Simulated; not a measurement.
Theory: DFT PBE, scalar-relativistic, plane waves, PAW. Settings: cutoff 420 eV, Γ-centred meshes spaced at most about 0.3 Å⁻¹, and about 0.25 Å⁻¹ or finer for metals (2π included), Gaussian smearing. No spin polarisation.

Temperature and zero-point effects are left out.

Two relaxed structures of Zr₂TiB₂:

1. Space group P2/m (No. 10), monoclinic, a = 6.224 Å, b = 3.570 Å, c = 6.548 Å, β = 101.1°. Zr on a site of symmetry m has 6 B at 2.54–2.56 Å, 2 Ti at 2.86 Å, 2 Zr at 2.95–3.05 Å and 2 Ti at 3.23 Å; Zr on a site of symmetry 2/m is surrounded by 4 B at 2.61 Å, 4 B at 2.79 Å and 4 Ti at 3.11 Å; Zr on a second site of symmetry 2/m is surrounded by 4 B at 2.56 Å, 4 Ti at 2.64 Å and 2 Zr at 2.95 Å; Ti is surrounded by 2 B at 2.44–2.50 Å, 2 Zr at 2.64 Å, 2 Zr at 2.86 Å, 1 B at 2.88 Å and 4 Zr at 3.11–3.23 Å; B on its first site has 1 B at 1.78 Å, 1 B at 1.94 Å, 1 Ti at 2.50 Å, 4 Zr at 2.54 Å and 2 Zr at 2.79 Å; 1 more site not described.

2. Space group P-6m2 (No. 187), hexagonal, a = 3.155 Å, c = 8.539 Å. Zr has 6 B at 2.53 Å, 3 Ti at 3.10 Å and 6 Zr at 3.15 Å; around Ti lie 6 Zr at 3.10 Å and 6 Ti at 3.15 Å; around B on its first site lie 3 B at 1.82 Å and 6 Zr at 2.53 Å; B on its second site is surrounded by 3 B at 1.82 Å and 6 Zr at 2.53 Å.

**Question.** Which is lower in energy, and by how much?

**Answer.** Cell 2 is lower, by 131 meV/atom. Cell 1 has space group P2/m (No. 10), 14.3 Å³/atom and no gap on its mesh; cell 2 has space group P-6m2 (No. 187), 14.7 Å³/atom and no gap. Counting B atoms around Ti and Zr (those within 1.25 times the shortest such distance or 1.15 times the sum of covalent radii; a plus sign parts nearer from farther groups; the shortest distance is added where it is long for a bond; a slash parts the counts of unlike sites), cell 1 has Zr 4/6/8, Ti 2+1 and cell 2 has Zr 6, Ti 8+12 from 4.3 Å. Cell 1 holds B–B units of three or more atoms (shortest 1.78 Å); cell 2 holds B–B nets (shortest 1.82 Å). The lower one is the more open, so pressure narrows the difference. Origin: cell 1 and cell 2, each invented, then shaken at random and relaxed again.

Cells relaxed within their symmetry can be saddle points.
